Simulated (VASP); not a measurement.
# KI (Fm-3m) in VASP: single point with PBE

Aim: the single point of KI with PBE.

All numbers are computed with VASP 6.6.1; they aren't measurements. Logs are shortened: lines on timing, memory, paths and dates and some standing lists are left out, and cuts for length are marked.

**The experiment to reproduce.**

From a printed reference work, monograph, for a bulk crystal of KI: band gap 6.32 eV.

How close the calculation comes is told below.

## (1) The cell of the first run

Symmetry: Fm-3m, No. 225, cubic system. The conventional cell has a = 7.182 Å, b = 7.182 Å, c = 7.182 Å, α = 90.00°, β = 90.00°, γ = 90.00°. K (site symmetry m-3m) has 6 I at 3.59 Å within 4.7 Å. Within 4.7 Å of I (site symmetry m-3m) lie 6 K at 3.59 Å.

## (2) Single point, PBE

The input, INCAR:

```
SYSTEM = KI
ALGO     = Normal         ! electronic algorithm
EDIFF    = 1E-6           ! SCF threshold, eV
ENCUT    = 500            ! plane-wave cutoff, eV
GGA      = PE             ! functional
GGA_COMPAT= .FALSE.      
ISIF     = 2              ! what is computed and relaxed
ISMEAR   = 0              ! smearing method
LASPH    = .TRUE.         ! aspherical terms in the spheres
LCHARG   = .FALSE.        ! write CHGCAR
LREAL    = .FALSE.        ! projectors in reciprocal space
LWAVE    = .FALSE.        ! write WAVECAR
NBANDS   = 15             ! bands
NELM     = 120            ! most SCF steps
PREC     = Accurate       ! precision mode
SIGMA    = 0.02           ! smearing width, eV
```

The input, KPOINTS:

```
k-points
0
G
  6 6 6
  0 0 0
```

The input, POSCAR:

```
KI
1.0
    0.0000000000      3.5910305979      3.5910305979
    3.5910305979      0.0000000000      3.5910305979
    3.5910305979      3.5910305979      0.0000000000
K I
1 1
Direct
    0.0000000000      0.0000000000      0.0000000000
    0.5000000000      0.5000000000      0.5000000000
```

Potentials or basis: VASP PAW PBE potentials, release 64 (K_sv, I).

The run is started by

```console
$ cat potpaw_PBE.64/K_sv/POTCAR potpaw_PBE.64/I/POTCAR > POTCAR
$ mpirun -np 1 vasp_std > vasp.out
```

OUTCAR:

```text
SYSTEM = KI
   EDIFF = 1E-6
   ENCUT = 500
   GGA = PE
   ISIF = 2
   ISMEAR = 0
   LASPH = .TRUE.
   LREAL = .FALSE.
   NELM = 120
   PREC = Accurate

 ion  position               nearest neighbor table
   1  0.000  0.000  0.000-   2 3.59   2 3.59   2 3.59   2 3.59   2 3.59   2 3.59
   2  0.500  0.500  0.500-   1 3.59   1 3.59   1 3.59   1 3.59   1 3.59   1 3.59

  LATTYP: Found a face centered cubic cell.
 ALAT       =     7.1820611958

  Lattice vectors:

 A1 = (   0.0000000000,   3.5910305979,   3.5910305979)
 A2 = (   3.5910305979,   0.0000000000,   3.5910305979)
 A3 = (   3.5910305979,   3.5910305979,   0.0000000000)

Analysis of symmetry for initial positions (statically):
=====================================================================
 Subroutine PRICEL returns:
 Original cell was already a primitive cell.

 Routine SETGRP: Setting up the symmetry group for a
 face centered cubic supercell.

 Subroutine GETGRP returns: Found 48 space group operations
 (whereof 48 operations were pure point group operations)
 out of a pool of 48 trial point group operations.

The static configuration has the point symmetry O_h .

Analysis of symmetry for dynamics (positions and initial velocities):
=====================================================================
 Subroutine PRICEL returns:
 Original cell was already a primitive cell.

 Routine SETGRP: Setting up the symmetry group for a
 face centered cubic supercell.

 Subroutine GETGRP returns: Found 48 space group operations
 (whereof 48 operations were pure point group operations)
 out of a pool of 48 trial point group operations.

The dynamic configuration has the point symmetry O_h .

 Subroutine INISYM returns: Found 48 space group operations
 (whereof 48 operations are pure point group operations),
 and found     1 'primitive' translations

----------------------------------------------------------------------------------------

                                     Primitive cell

  volume of cell :      92.6163

  direct lattice vectors                    reciprocal lattice vectors
     0.000000000  3.591030598  3.591030598    -0.139235795  0.139235795  0.139235795
     3.591030598  0.000000000  3.591030598     0.139235795 -0.139235795  0.139235795
     3.591030598  3.591030598  0.000000000     0.139235795  0.139235795 -0.139235795

  length of vectors
     5.078484174  5.078484174  5.078484174     0.241163471  0.241163471  0.241163471

  position of ions in fractional coordinates (direct lattice)
     0.000000000  0.000000000  0.000000000
     0.500000000  0.500000000  0.500000000

  ion indices of the primitive-cell ions
   primitive index   ion index
                 1           1
                 2           2

----------------------------------------------------------------------------------------

 KPOINTS: k-points

Automatic generation of k-mesh.
 Grid dimensions read from file:
 generate k-points for:    6    6    6

 Generating k-lattice:

  Cartesian coordinates                     Fractional coordinates (reciprocal lattice)
    -0.023205966  0.023205966  0.023205966     0.166666667  0.000000000  0.000000000
     0.023205966 -0.023205966  0.023205966     0.000000000  0.166666667  0.000000000
     0.023205966  0.023205966 -0.023205966     0.000000000  0.000000000  0.166666667

  Length of vectors
     0.040193912  0.040193912  0.040193912

  Shift w.r.t. Gamma in fractional coordinates (k-lattice)
     0.000000000  0.000000000  0.000000000

 Subroutine IBZKPT returns following result:
 ===========================================

 Found     16 irreducible k-points:

 Following reciprocal coordinates:
            Coordinates               Weight
  0.000000  0.000000  0.000000      1.000000
  0.166667  0.000000  0.000000      8.000000
  0.333333  0.000000  0.000000      8.000000
  0.500000  0.000000  0.000000      4.000000
  0.166667  0.166667  0.000000      6.000000
  0.333333  0.166667  0.000000     24.000000
[... 8 lines left out ...]
 -0.333333  0.333333  0.166667     24.000000
 -0.333333  0.500000  0.166667     12.000000
   k-points           NKPTS =     16   k-points in BZ     NKDIM =     16   number of bands    NBANDS=     15
   number of dos      NEDOS =    301   number of ions     NIONS =      2
   total plane-waves  NPLWV =  64000
   dimension x,y,z NGX =    40 NGY =   40 NGZ =   40
   dimension x,y,z NGXF=    80 NGYF=   80 NGZF=   80
   ions per type =               1   1
   NGX,Y,Z   is equivalent  to a cutoff of  13.09, 13.09, 13.09 a.u.
   NGXF,Y,Z  is equivalent  to a cutoff of  26.19, 26.19, 26.19 a.u.
 SYSTEM =  KI
   PREC   = accura    normal or accurate (medium, high low for compatibility)
   ISTART =      0    job   : 0-new  1-cont  2-samecut
   ICHARG =      2    charge: 1-file 2-atom 10-const
   ISPIN  =      1    spin polarized calculation?
   LNONCOLLINEAR =      F non collinear calculations
   LSORBIT =      F    spin-orbit coupling
   LASPH  =      T    aspherical Exc in radial PAW
   ENCUT  =  500.0 eV  36.75 Ry    6.06 a.u.   9.26  9.26  9.26*2*pi/ulx,y,z
   NELM   =    120;   NELMIN=  2; NELMDL= -5     # of ELM steps
   EDIFF  = 0.1E-05   stopping-criterion for ELM
   LREAL  =      F    real-space projection
   EDIFFG = 0.1E-04   stopping-criterion for IOM
   NSW    =      0    number of steps for IOM
   IBRION =     -1    ionic relax: 0-MD 1-quasi-New 2-CG
   NFREE  =      0    steps in history (QN), initial steepest desc. (CG)
   ISIF   =      2    stress and relaxation
   ISYM   =      2    0-nonsym 1-usesym 2-fastsym
   POTIM  = 0.5000    time-step for ionic-motion
   TEBEG  =    0.0;   TEEND  =   0.0 temperature during run
   PSTRESS=    0.0 pullay stress
   NELECT =      16.0000    total number of electrons
   NUPDOWN=      -1.0000    fix difference up-down
   EMIN   =  10.00;   EMAX   =-10.00  energy-range for DOS
   EFERMI =   0.00;   METHOD = LEGACY
   ISMEAR =     0;   SIGMA  =   0.02  broadening in eV -4-tet -1-fermi 0-gaus
   EFERMI_NEDOS =   21; number of points for ismear=-14 and -15
   IALGO  =     38    algorithm
   IMIX   =      4    mixing-type and parameters
     AMIX     =   0.40;   BMIX     =  1.00
     AMIX_MAG =   1.60;   BMIX_MAG =  1.00
  volume/ion in A,a.u.               =      46.31       312.50
  Fermi-wavevector in a.u.,A,eV,Ry     =   0.911771  1.722997 11.310879  0.831326
  Thomas-Fermi vector in A             =   2.036089
   LORBIT       =      0    0 simple, 1 ext, 2 COOP (PROOUT), +10 PAW based schemes
   GGA     = PE    functional components
   LHFCALC =     F    Hartree Fock is set to
   AEXX    =    0.0000 exact exchange contribution
   IVDW    =     0    specifies the selected vdW correction
   LEPSILON=     F    determine dielectric tensor
   LRPA    =     F    only Hartree local field effects (RPA)
 non-spin polarized calculation
 Gauss-broadening in eV      SIGMA  =   0.02
  energy-cutoff  :      500.00
  volume of cell :       92.62
 maximum number of plane-waves:      2397
 NGX is ok and might be reduce to    40

 number of electron      16.0000001 magnetization

 Free energy of the ion-electron system (eV)
  ---------------------------------------------------
  ext. energy  EPLUGINS =         0.00000000
  ---------------------------------------------------
  free energy    TOTEN  =        -5.56505568 eV

  energy without entropy =       -5.56505568  energy(sigma->0) =       -5.56505568

 E-fermi :  -0.5214     XC(G=0):  -6.9880

 val. band max:       -0.6613489112   @ k =   0.0000   0.0000   0.0000
 cond. band min:       3.1903374352   @ k =   0.0000   0.0000   0.0000
 fundamental gap:      3.8516863465
 Fermi energy:        -0.5214155520

 k-point     1 :       0.0000    0.0000    0.0000
  band No.  band energies     occupation
      1     -29.2536      2.00000
      2     -12.7351      2.00000
      3     -12.7351      2.00000
      4     -12.7351      2.00000
      5     -11.0935      2.00000
      6      -0.6613      2.00000
      7      -0.6613      2.00000
      8      -0.6613      2.00000
      9       3.1903      0.00000
     10       5.8506      0.00000
     11       5.8506      0.00000
     12       5.8506      0.00000
     13       6.5356      0.00000
     14       6.5356      0.00000
     15       9.0656      0.00000

 k-point     2 :       0.1667    0.0000    0.0000
  band No.  band energies     occupation
      1     -29.2532      2.00000
      2     -12.7645      2.00000
      3     -12.7356      2.00000
      4     -12.7356      2.00000
      5     -11.0370      2.00000
      6      -1.0433      2.00000
      7      -0.7408      2.00000
      8      -0.7408      2.00000
      9       3.7873      0.00000
     10       5.7567      0.00000
     11       6.1277      0.00000
     12       6.1277      0.00000
     13       6.8264      0.00000
     14       6.8264      0.00000
     15       9.8869      0.00000

 k-point     3 :       0.3333    0.0000    0.0000
  band No.  band energies     occupation
      1     -29.2525      2.00000
      2     -12.8188      2.00000
      3     -12.7366      2.00000
      4     -12.7366      2.00000
      5     -10.9272      2.00000
      6      -1.6294      2.00000
      7      -0.8891      2.00000
      8      -0.8891      2.00000
      9       4.6017      0.00000
     10       6.2348      0.00000
     11       6.7925      0.00000
     12       6.7925      0.00000
     13       7.6044      0.00000
     14       7.6044      0.00000
     15       8.8128      0.00000
[... 199 lines left out ...]
 k-point    15 :      -0.3333    0.3333    0.1667
  band No.  band energies     occupation
      1     -29.2517      2.00000
      2     -12.7981      2.00000
      3     -12.7546      2.00000
      4     -12.7469      2.00000
      5     -10.9130      2.00000
      6      -1.5488      2.00000
      7      -1.2464      2.00000
      8      -1.0626      2.00000
      9       5.5549      0.00000
     10       5.9040      0.00000
     11       6.2113      0.00000
     12       7.4450      0.00000
     13       7.9772      0.00000
     14       8.4304      0.00000
     15       9.0560      0.00000

 k-point    16 :      -0.3333    0.5000    0.1667
  band No.  band energies     occupation
      1     -29.2516      2.00000
      2     -12.7667      2.00000
      3     -12.7658      2.00000
      4     -12.7551      2.00000
      5     -10.9373      2.00000
      6      -1.4654      2.00000
      7      -1.1788      2.00000
      8      -1.1559      2.00000
      9       5.0299      0.00000
     10       5.5949      0.00000
     11       6.6541      0.00000
     12       7.4858      0.00000
     13       7.7889      0.00000
     14       8.8525      0.00000
     15       9.2164      0.00000

------------------------ aborting loop because EDIFF is reached ----------------------------------------

  FORCE on cell =-STRESS in cart. coord.  units (eV):
  Direction    XX          YY          ZZ          XY          YZ          ZX
  --------------------------------------------------------------------------------------
  -------------------------------------------------------------------------------------
  Total        0.0160426      0.0160426      0.0160426      0.0000000      0.0000000     -0.0000000
  in kB        0.2775224      0.2775224      0.2775224      0.0000000      0.0000000     -0.0000000
  external PRESSURE =       0.2775224 kB  Pullay stress =       0.0000000 kB

 VOLUME and BASIS-vectors are now :
 -----------------------------------------------------------------------------
  energy-cutoff  :      500.00
  volume of cell :       92.62
      direct lattice vectors                 reciprocal lattice vectors
     0.000000000  3.591030598  3.591030598    -0.139235795  0.139235795  0.139235795
     3.591030598  0.000000000  3.591030598     0.139235795 -0.139235795  0.139235795
     3.591030598  3.591030598  0.000000000     0.139235795  0.139235795 -0.139235795

 POSITION                                       TOTAL-FORCE (eV/Angst)
 -----------------------------------------------------------------------------------
      0.00000      0.00000      0.00000         0.000000      0.000000      0.000000
      3.59103      3.59103      3.59103         0.000000      0.000000      0.000000
 -----------------------------------------------------------------------------------
    total drift:                                0.000000     -0.000000     -0.000000

  FREE ENERGIE OF THE ION-ELECTRON SYSTEM (eV)
  ---------------------------------------------------
  free  energy   TOTEN  =        -5.5650556777 eV

  energy  without entropy=       -5.5650556777  energy(sigma->0) =       -5.56505568
```

It took 24 s on 1 thread of Intel Xeon 8481C, shared host; peak memory 0.24 GiB.

Results:

| Property | Result |
| --- | --- |
| Free energy | -5.5651 eV |
| Pressure | 0.0 GPa |
| Band gap on the k mesh | 3.85 eV |

Levels at points of the mesh, in eV from the valence-band top:
| k point | band 6 | band 7 | band 8 | band 9 | band 10 | band 11 |
| --- | --- | --- | --- | --- | --- | --- |
| (0.00, 0.00, 0.00) | 0.00 | 0.00 | 0.00 | 3.85 | 6.51 | 6.51 |
| (0.50, 0.00, 0.00) | -1.21 | -0.30 | -0.30 | 5.47 | 7.56 | 8.04 |
| (0.50, 0.50, 0.00) | -0.92 | -0.34 | -0.34 | 5.01 | 5.65 | 8.04 |

Caveat: spin-orbit coupling is left out, which moves the levels of the heavy elements.

## (3) Against experiment

Step 2. Against the measured gap of KI, 6.32 eV (a printed reference work, monograph), the calculated 3.85 eV is off by -2.47 eV. Spin-orbit coupling on I is left out. The value is that of PBE, without temperature or zero-point motion. Semilocal functionals fall short of measured gaps as a rule.
